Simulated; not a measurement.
## Formation energy of CaCd

```
CELL_PARAMETERS angstrom
3.84877 0.00000 0.00000
0.00000 3.84877 0.00000
0.00000 0.00000 3.84877
ATOMIC_POSITIONS crystal
Ca 0.00000 0.00000 0.00000
Cd 0.50000 0.50000 0.50000
```

The cell comes from a relaxation on PAW files under the same functional, begun from a database entry that needn't be the ground state.

Computed with an electronic-structure code; functional PBE, scalar-relativistic. Settings: a Γ-centred 11×11×11 k mesh, Fermi–Dirac smearing of 0.05 eV, no spin polarisation. Methods: LAPW: all electrons, basis error target 0.5 meV/atom; PAW: frozen-core files, cutoff 420 eV; crystal datasets: all electrons, by PAW datasets that the program makes for each cell.

The elements are taken as Ca fcc, Cd hcp, each relaxed on PAW files under the same functional and computed by the same method as the compound; zero-point and thermal terms are left out.

Task: What is the formation energy by LAPW, and how far do the other methods lie from it?

Result: -0.360 eV/atom; PAW -0.1 meV/atom; crystal datasets 0.0 meV/atom. The compound is bound against these elements; other compounds of the system weren't compared.

Task: Give the LAPW value for one formula unit in kJ/mol.

Result: -0.360 eV/atom × 2 atoms × 96.485 kJ/(mol·eV) = -69.5 kJ/mol, at zero temperature and without zero-point motion.

Timing: 3 timed runs behind this (inputs of 2 atoms) needed 3.4 to 15 s of wall time each, on one thread of Arm Neoverse V2. Launch command: `dft run input.yaml --threads 1 --pin off --max-ram 2048MiB --backend cpu --events-out ev --progress --plain --runs-dir out`. The hosts were shared, so the times are rough. The program was a development build.
